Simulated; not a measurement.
## LaH3 in the BiF3-type structure

Computed with an electronic-structure code (plane waves, PAW, 420 eV cutoff): PBE, scalar-relativistic, no spin polarisation, Γ-centred 10×10×10 mesh, 0.05 eV Gaussian smearing. The datasets are the program's generated set soft_2.

```
La H
1.0
     0.00000    2.78572    2.78572
     2.78572    0.00000    2.78572
     2.78572    2.78572    0.00000
La H
1 3
Cartesian
  0.0000 0.0000 0.0000
  2.7857 2.7857 2.7857
  1.3929 1.3929 1.3929
  4.1786 4.1786 4.1786
```

The structure was built from a prototype; whether the compound forms in it isn't claimed.

The geometry was relaxed with PBE and stays fixed; the gap of the first row includes a band path, the others are on their meshes. A negative pressure means that the level wants a smaller cell.

| level | k-mesh | gap (eV) | P (GPa) | f electrons (Löwdin) | rough cost (core-min) |
| --- | --- | --- | --- | --- | --- |
| PBE | 10×10×10 | metal | -0.1 | 0.27 | – |

Give the gap and the pressure for PBEsol (10×10×10).

Gap zero (metallic), pressure -3.0 GPa; cost about 1.8 core-seconds.

Give the gap and the pressure for LDA (10×10×10).

Gap zero (metallic), pressure -4.6 GPa; cost about 1.7 core-seconds.

Give the gap and the pressure for PBE with spin–orbit coupling (10×10×10).

Gap zero (metallic), pressure -0.1 GPa; cost about 12 core-seconds.

What do the gap and the pressure become under r²SCAN (10×10×10, 500 eV)?

Gap 0.15 eV (close to the smearing width), pressure 0.0 GPa; cost of the order of 4 core-seconds.

**Reading the ladder.**

To first order a pressure P at this geometry moves the equilibrium volume by ΔV/V ≈ P/B0, with B0 = 79 GPa from PBE's equation of state: PBEsol −3.02/78.6 = −3.8 %, about 10.4 Å³/atom; LDA −4.59/78.6 = −5.8 %, about 10.2 Å³/atom (from 10.81). These are estimates, not relaxations.

The pressures rise from LDA over PBEsol to PBE. The gradient terms favour an uneven density and so weaken the binding; PBEsol's are smaller than PBE's, and LDA has none.

Gaps under 0.15 eV aren't resolved from a metal at this smearing.

A gap on the mesh alone may close between its points.

Pressures are a third of the stress tensor's trace; costs are rough, on shared cores (Arm Neoverse V2).
